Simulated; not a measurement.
Input

```yaml
crystal:
  lattice:
    - [2.4833004279, 0.0, 0.0]
    - [-1.2416502139, 2.1506012557, 0.0]
    - [0.0, 0.0, 4.1362880833]
  atoms:
    - { symbol: C, position: [0.3333333333, 0.6666666667, 0.0628291463] }
    - { symbol: C, position: [0.6666666667, 0.3333333333, 0.5628291463] }
    - { symbol: C, position: [0.3333333333, 0.6666666667, 0.4371708537] }
    - { symbol: C, position: [0.6666666667, 0.3333333333, 0.9371708537] }
hamiltonian:
  xc: lda
  pseudopotentials:
    kind: paw
    paw:
      C: "pseudopotentials/C.paw"
basis:
  ecutwfc: 420
  fft_grid_basis: typed
kpoints:
  mp_grid: { grid: [14, 14, 7], shift: [0, 0, 0] }
magnetization:
  spin_polarized: false
scf:
  occupations: { method: fermi_dirac, width: 0.05 }
```

and its output:

```
Warning: the record states the generating functional pbe (its physics header spells it `PBE`), which answers neither for hamiltonian.xc's functional nor for the lda family's — results may be inconsistent (PPs are generated against a specific XC)
Engine: dft, aarch64-unknown-linux-gnu
Pseudopotentials: kind: paw
Pseudopotential: C, paw, valence charge 4, recommended cutoff 420 eV (normal) 
Functional definition: SPW92
  exchange = slater_x
  correlation = pw_c
Crystal: 4 atoms, lattice volume = 22.090 Å³
Basis set: ecut = 420 eV, 403 PW (Γ)
Bands: 12, of which v1, the nominal top of the filled ones, is band 8 counted from 1 (7 counted from 0)
Symmetry: 24 space group operations
Space group: P63/mmc (ITA 194), of the structure as read, at distance tolerance 2.8e-5 Å
k-points: 96 of 1372
Non-local potential: C, projectors of the file, l = 0: 2, l = 1: 2, l = 2: 1
PAW form: soft (Blöchl's): semilocal exchange-correlation on the pseudo side does not see the compensation charge
PAW frozen core: C, regenerated for the run's functional, and the local potential with it (the file was generated under x = pbe(κ = 0.804, μ = 0.2195149727645171), c = pbe(β = 0.06672455060314922))
PAW one-centre angular grid: C, 110 points (default); XC on 64 Gauss nodes
Initial density: superposition of atomic densities (neutral atoms: chi_scale 0, normalization atom), corrected by the library's trained network
Initial wavefunctions: pseudopotential atomic-orbital guess
Functional: x = slater, c = lda
SCF iter   1: F=—  HF=-971.873595 eV  |F-HF|=—  |Δ(HF+E_count)|=         —  Δρ=8.85e-3  dr2=8.26e-3  ethr=1.77e-3  ⟨swp⟩=5.8  Hψ=6753  notcnv=0
SCF iter   2: F=—  HF=-971.870685 eV  |F-HF|=—  |Δ(HF+E_count)|=   2.91e-3  Δρ=3.98e-3  dr2=1.42e-3  ethr=5.16e-5  ⟨swp⟩=1.0  Hψ=1944  notcnv=0
SCF iter   3: F=—  HF=-971.870149 eV  |F-HF|=—  |Δ(HF+E_count)|=   5.36e-4  Δρ=3.12e-4  dr2=6.69e-6  ethr=8.85e-6  ⟨swp⟩=2.0  Hψ=1704  notcnv=0
SCF iter   4: F=—  HF=-971.870147 eV  |F-HF|=—  |Δ(HF+E_count)|=   2.22e-6  Δρ=1.87e-5  dr2=3.23e-8  ethr=4.18e-8  ⟨swp⟩=2.0  Hψ=1604  notcnv=0
iter 5 did not close the SCF: its close was put off for the readings that it lacked (scf_convergence_deferred on its scf_iter line)
SCF iter   5: F=-971.870147 eV  HF=-971.870147 eV  |F-HF|=1.17e-10  |Δ(HF+E_count)|=   6.64e-9  Δρ=5.57e-6  dr2=1.49e-9  ethr=2.02e-10  ⟨swp⟩=2.3  Hψ=1902  notcnv=0
SCF iter   6: F=-971.870147 eV  HF=-971.870147 eV  |F-HF|=7.05e-12  |Δ(HF+E_count)|=  1.62e-10  Δρ=3.33e-7  dr2=1.30e-11  ethr=9.30e-12  ⟨swp⟩=1.0  Hψ=2726  notcnv=0
SCF 1 converged in 6 iterations: F = -971.870147 eV  dr2 = 1.30e-11
SCF converged after 6 iterations
Free energy (F): -971.870147 eV
Harris-Foulkes:  -971.870147 eV  (|F-HF|=7.05e-12)
Internal energy: -971.870147 eV  (E = F + TS)
E sigma→0 (E₀):  -971.870147 eV
Fermi energy:    15.398493 eV
--- Per-component energies (eV) ---
  E_band       = 71.584604
  E_kinetic    = 372.671132
  E_local      = -246.692716  (includes V_loc(G=0)·N_el)
  E_nonlocal   = 111.583608
  E_hartree    = 53.265506
  E_xc         = -194.387406
  E_vxc        = -242.017948  (∫ρ·V_xc dr)
  E_paw        = -367.356440  (= ΣΔE_a)
  E_vpaw       = -30.490550  (= ΣTr[D̂ρ^β])
  E_aug_tail   = 0.000041  (compensation charges beyond the density's cutoff)
  E_ewald      = -701.205201
  E_core_change = 0.251330  (= ΣΔE_core)
  E_smearing   = -0.000000  (= −TS)
  E_closure    = -0.000000  (closes the sum)
  Σ components = -971.870147   (vs F -971.870147, Δ=0.00e0)
```

The run behind this (4 atoms in its input) needed 0.56 s on 2 threads (processor not recorded). The program was a development build.
